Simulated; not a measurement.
The system is RuCl2.

```
Ru Cl
1.0
    -1.77485    3.07412    5.72639
     3.54969    0.00000    5.72639
     1.77485    3.07412    0.00000
Ru Cl
2 4
Cartesian
  0.0000 0.0000 0.0000
  1.7748 3.0741 5.7264
  3.5497 2.0494 7.1694
  1.7748 5.1235 7.1694
  1.7748 1.0247 4.2833
  0.0000 4.0988 4.2833
```

The cell comes from a database or a generator and needn't be the stable form of this composition.

The cell isn't the ideal one: another cell of the same crystal, with 6 atoms.

Base run:

| Item | Value |
| --- | --- |
| Program | unnamed code |
| Functional | PBE |
| Potentials or basis | built-in PAW |
| Cutoff | 420 eV (not typed: the program's choice for these potentials) |
| k mesh | 6 × 6 × 6 |
| Occupations | gaussian, width 0.05 eV |
| Spin | collinear spin, antiferromagnetic start |
| Starting moments | [1.0, -1.0, 0.0, 0.0, 0.0, 0.0] μB |

Its results: band gap on the k mesh 0.62 eV; pressure -5.9 GPa; net moment 0.00 μB per cell; largest force 1.619 eV/Å.

Task: The run is repeated on the same cell with these changes: functional from PBE to PBEsol; hubbard terms from none to Ru d U = 2 eV; hubbard projectors from none to ortho-atomic (the default). What comes out?

Result: Band gap on the k mesh 1.64 eV; pressure -9.0 GPa; net moment 0.00 μB per cell; largest force 1.740 eV/Å.

Several settings changed at once, so the effect can't be laid on one alone.

Caveats: forces of over 1 eV/Å show positions far from the minimum, so gaps and moduli don't describe the material at rest; the starting moments weren't kept; the magnetic or orbital state may not be the lowest (some runs); the PAW data sets come from PBE, with cores solved anew for the run's functional, which leaves a small shift of forces and pressure (some runs).

A k mesh can miss the band edges.

Wall times with 6 atoms in the input: PBE single point, 53 s; PBEsol+U single point, 2 min. They ran on 2 threads of Arm Neoverse V1. Launch command: `dft run input.yaml --threads 2 --pin off --max-ram 5632MiB --backend cpu --events-out ev --progress --plain --runs-dir out`. Each time covers all that its run computed. The hosts were shared, and the program was a development build.
